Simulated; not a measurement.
## Sb started on a H site and Sb started on a H site, 5.87 Å apart on the ideal sites in rocksalt NaH, 64 atoms, charge 0

Theory: DFT, PBEsol, PAW, plane waves.

Command:

```sh
dft run in.yaml --threads 8 --pin off --max-ram 118750MiB --runs-dir r --events-out ev --progress --plain --backend cuda --devices 0,
```

The input less its lattice and atoms (starting moments on atoms near the defect: 2 μB in all):

```yaml
crystal:
  symmetry: { detect: false }
kpoints:
  mp_grid: { grid: [1, 1, 1], shift: [0.25, 0.25, 0.25] }
hamiltonian:
  xc: pbesol
magnetization:
  spin_polarized: true
scf:
  occupations: { method: fermi_dirac, width: 0.01 }
relax:
  f_tol: 0.03
  max_steps: 80
  escape_saddle: false
  adjacent_minimum: "off"
output:
  forces: true
  eigenvalues: true
  populations: true
```

Start:

```xyz
64
Lattice="9.5855 0.0000 0.0000 0.0000 9.5855 0.0000 0.0000 0.0000 9.5855" Properties=species:S:1:pos:R:3 pbc="T T T"
H     2.4364    0.0043    0.0321
H     2.4144    0.0108    4.7957
H     2.4060    4.8166    0.0147
H     7.1792    9.5484    9.5849
H     7.1948    9.5636    4.8124
H     7.2153    4.8162    9.5497
H     7.2065    4.8001    4.7887
H     0.0205    2.4056    4.7810
H     0.0133    7.1735    9.5818
H     9.5678    7.1987    4.7857
H     4.7844    2.3975    9.5614
H     4.7798    2.4106    4.7936
H     4.7913    7.2060    9.5654
H     4.7895    7.2079    4.7793
H     9.5567    9.5817    2.3970
H     0.0051    9.5776    7.2005
H     9.5452    4.7698    2.3599
H     9.5794    4.8135    7.1575
H     4.8063    0.0080    2.3903
H     4.7920    0.0032    7.1547
H     4.8111    4.7723    2.3588
H     4.7558    4.7336    7.2046
H     2.4280    2.4068    2.3842
H     2.3816    2.3777    7.1778
H     2.4212    7.2210    2.4112
H     2.3801    7.1937    7.2107
H     7.1743    2.4434    2.4175
H     7.1895    2.3868    7.1768
H     7.1604    7.1983    2.3984
H     7.1657    7.1545    7.1833
Sb    2.4068    4.8177    4.7553
Sb    9.5545    2.4089    0.0109
Na    9.5489    9.5814    0.0018
Na    9.5855    0.0088    4.7581
Na    0.0406    4.7689    9.5788
Na    9.5675    4.7917    4.7850
Na    4.8074    0.0044    0.0658
Na    4.7810    9.5838    4.8005
Na    4.8080    4.8162    9.5590
Na    4.8195    4.7604    4.8175
Na    2.4189    2.3835    0.0058
Na    2.4139    2.4043    4.7538
Na    2.3795    7.1350    9.5819
Na    2.3474    7.1662    4.8065
Na    7.1402    2.4248    9.5732
Na    7.2065    2.4145    4.7979
Na    7.2057    7.1358    0.0219
Na    7.2002    7.1652    4.8051
Na    2.4151    9.5588    2.3898
Na    2.3742    9.5842    7.1761
Na    2.3730    4.7936    2.3891
Na    2.4111    4.7769    7.1700
Na    7.1944    9.5784    2.4264
Na    7.1988    0.0442    7.1890
Na    7.1634    4.7756    2.4366
Na    7.2164    4.7916    7.1846
Na    0.0011    2.4174    2.4106
Na    0.0075    2.3993    7.1897
Na    9.5523    7.1786    2.3800
Na    9.5813    7.2022    7.2136
Na    4.7780    2.4054    2.4168
Na    4.7909    2.3825    7.2200
Na    4.7682    7.1646    2.3712
Na    4.7984    7.1988    7.1863
```

Steps:

| step | energy less the first (eV) | largest force component (eV/Å) |
| --- | --- | --- |
| start | 0.000 | 3.722 |
| 1 | -4.908 | 1.585 |
| 2 | -6.689 | 0.212 |
| 3 | -6.803 | 0.125 |
| 4 | -6.885 | 0.080 |
| 5 | -6.918 | 0.024 |
| 6 | -6.918 | 0.024 |
| 7 | -6.926 | 0.013 |

A structure on the way, about -6.69 eV from the start:

```
H Sb Na
1.0
     9.58553    0.00000    0.00000
     0.00000    9.58553    0.00000
     0.00000    0.00000    9.58553
H Sb Na
30 2 32
Direct
  0.25367 0.99857 0.00106
  0.24973 0.00003 0.49971
  0.26015 0.51149 0.99818
  0.74171 0.98977 0.00027
  0.75068 0.99982 0.50163
  0.75007 0.50219 0.99816
  0.75030 0.49972 0.49969
  0.99093 0.24037 0.50033
  0.00121 0.74944 0.00040
  0.99734 0.75173 0.49962
  0.49893 0.25016 0.99875
  0.50082 0.24932 0.50044
  0.49951 0.74981 0.99858
  0.50778 0.75818 0.49962
  0.99860 0.99299 0.25687
  0.00120 0.99329 0.74522
  0.99418 0.50268 0.24732
  0.99684 0.50496 0.74726
  0.49950 0.00219 0.25018
  0.49891 0.00125 0.74870
  0.50717 0.49897 0.24104
  0.50534 0.49580 0.75674
  0.25488 0.24649 0.24943
  0.25316 0.24522 0.74914
  0.25010 0.75732 0.24369
  0.24768 0.75663 0.75635
  0.74235 0.25202 0.25860
  0.74354 0.25114 0.74323
  0.74986 0.74845 0.25017
  0.74990 0.74694 0.74958
  0.24955 0.49986 0.49744
  0.99936 0.25214 0.99993
  0.99521 0.96482 0.00095
  0.99245 0.99322 0.49904
  0.99978 0.53698 0.99807
  0.96359 0.50299 0.49963
  0.50051 0.99153 0.00267
  0.50681 0.99960 0.50003
  0.50731 0.50839 0.99850
  0.53606 0.50081 0.50316
  0.28605 0.24545 0.00024
  0.25398 0.21347 0.49869
  0.25710 0.75687 0.99931
  0.24993 0.78581 0.50135
  0.71302 0.24874 0.99991
  0.74313 0.24238 0.50045
  0.74285 0.74755 0.00082
  0.74995 0.75706 0.50056
  0.24842 0.99986 0.24132
  0.24750 0.00154 0.75862
  0.24637 0.49673 0.21089
  0.24860 0.49563 0.78572
  0.75138 0.00185 0.24953
  0.75227 0.00332 0.75254
  0.75007 0.49717 0.24224
  0.75289 0.49764 0.75859
  0.00270 0.25323 0.28718
  0.00432 0.25250 0.71221
  0.00038 0.74799 0.25774
  0.00105 0.74915 0.74243
  0.49827 0.25296 0.25927
  0.49784 0.25033 0.74225
  0.49680 0.74658 0.25214
  0.49800 0.74882 0.74775
```

End:

```xyz
64
Lattice="9.5855 0.0000 0.0000 0.0000 9.5855 0.0000 0.0000 0.0000 9.5855" Properties=species:S:1:pos:R:3 pbc="T T T"
H     2.4781    9.5693    9.5833
H     2.3516    9.4665    4.7871
H     2.6875    5.0857    9.5822
H     7.1266    9.5221    0.0010
H     7.1428    9.5374    4.8006
H     7.1751    4.8741    9.5806
H     7.0697    4.7474    4.7814
H     9.2880    2.1012    4.7934
H     0.0412    7.3047    0.0021
H     9.5002    7.2007    4.7928
H     4.9059    2.4394    0.0073
H     4.8047    2.3105    4.7948
H     4.8383    7.2339    9.5765
H     4.8537    7.2509    4.7900
H     9.5739    9.5024    2.4625
H     0.0034    9.5023    7.1318
H     9.5008    4.8762    2.3899
H     9.4991    4.8743    7.1854
H     4.7720    0.0150    2.3962
H     4.7760    0.0126    7.1903
H     4.8741    4.8021    2.3268
H     4.8730    4.7877    7.2412
H     2.4776    2.3079    2.3958
H     2.4804    2.3122    7.1888
H     2.4036    7.2685    2.3287
H     2.3897    7.2702    7.2440
H     7.1025    2.3836    2.4627
H     7.1060    2.4001    7.1344
H     7.2040    7.1709    2.3951
H     7.2023    7.1740    7.1876
Sb    2.2034    4.6003    4.7922
Sb    0.1862    2.5849    9.5823
Na    9.4822    9.3461    0.0011
Na    9.4841    9.4839    4.7925
Na    9.3840    5.3161    0.0023
Na    9.0580    4.9916    4.7853
Na    4.8547    9.4876    0.0007
Na    4.8901    9.5223    4.7921
Na    4.8918    4.8918    9.5806
Na    5.0278    4.8984    4.7901
Na    2.9175    2.1927    0.0027
Na    2.5970    1.8696    4.7886
Na    2.4965    7.2875    9.5836
Na    2.5033    7.4241    4.7917
Na    6.9480    2.2889    0.0007
Na    7.0866    2.2944    4.7941
Na    7.0922    7.2506    9.5849
Na    7.1253    7.2844    4.7896
Na    2.3362    9.5629    2.2986
Na    2.3412    9.5690    7.2874
Na    2.3017    4.6930    1.9511
Na    2.2951    4.6919    7.6311
Na    7.2305    0.0417    2.3890
Na    7.2329    0.0443    7.2008
Na    7.1699    4.7337    2.2949
Na    7.1706    4.7370    7.2863
Na    0.0940    2.4902    2.8388
Na    0.1017    2.4979    6.7427
Na    0.0562    7.2081    2.4936
Na    0.0509    7.2023    7.0876
Na    4.8082    2.4525    2.4938
Na    4.8078    2.4496    7.0898
Na    4.7472    7.1455    2.4008
Na    4.7474    7.1432    7.1762
```

The calculation finished and met its thresholds.

Time: 11 s of wall time on one NVIDIA GB300 with 8 processor threads, on a host shared with other runs; peak host memory 1.8 GiB.

Q: How much energy did the relaxation gain, and which atom moved most?

A: 6.93 eV in 7 steps, from a start with small random displacements; atom 35 (Na) moved 0.60 Å, the median atom 0.12 Å (drift of the whole cell removed).

The moment started at 2 μB and ended at 4.0 μB; no other spin state is shown. The one k point has no symmetry partners, which can distort the end along one axis.
